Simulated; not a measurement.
Theory: DFT PBE, scalar-relativistic, plane waves, PAW. All cells share a 420 eV cutoff and Γ-centred k meshes spaced at most about 0.3 Å⁻¹ (about 0.25 or finer for metals, 2π included). No spin polarisation.

All energies are static (0 K, no zero-point motion).

Compare these two cells of GaSbTeSe2, each relaxed at this level.

A. Space group I-4m2 (No. 119), tetragonal, a = 5.540 Å, c = 9.062 Å. Around Ga lie 4 Se at 2.84 Å; Sb has 2 Se at 2.90 Å, 4 Ga at 3.58 Å and 4 Te at 3.58 Å; around Te lie 4 Se at 2.84 Å; Se is surrounded by 2 Te at 2.84 Å, 2 Ga at 2.84 Å, 1 Sb at 2.90 Å and 1 Se at 3.26 Å.

B. Space group P-6m2 (No. 187), hexagonal, a = 5.180 Å, c = 10.133 Å. Ga is surrounded by 2 Se at 2.24 Å; around Sb lie 2 Se at 2.83 Å and 3 Te at 2.99 Å; Te has 3 Sb at 2.99 Å; Se is surrounded by 1 Ga at 2.24 Å and 1 Sb at 2.83 Å.

Question: Which would you expect to be lower, and how large is the difference?

Answer: A is lower, by 71 meV/atom. A has space group I-4m2 (No. 119), 27.8 Å³/atom and no gap on its mesh; B has space group P-6m2 (No. 187), 47.1 Å³/atom and no gap. Counting Se or Te atoms around Ga and Sb (for each partner element, those within 1.25 times its shortest distance or 1.15 times the sum of covalent radii, where it is the nearest in units of that sum or under 1.3; a plus sign parts groups by distance over the sum of covalent radii), A has Ga 4, Sb 2+4 and B has Ga 2, Sb 5. The denser one is the lower, and pressure would at first widen the difference. Even the lower one lies +0.17 eV/atom against the reference forms of the elements (uncorrected), so neither is stable at this level. Both come from invented guesses. The lowest form computed isn't among them: it has space group P3m1 (No. 156), 31.2 Å³/atom and lies 0.49 eV/atom below the best shown.

These runs have no spin–orbit coupling, which can matter for Sb and Te. The zero gap of I-4m2 may come from the functional, which often closes small gaps. Cells relaxed within their symmetry can be saddle points. Some types were kept out of the candidates beforehand, so the set may lack a known form.
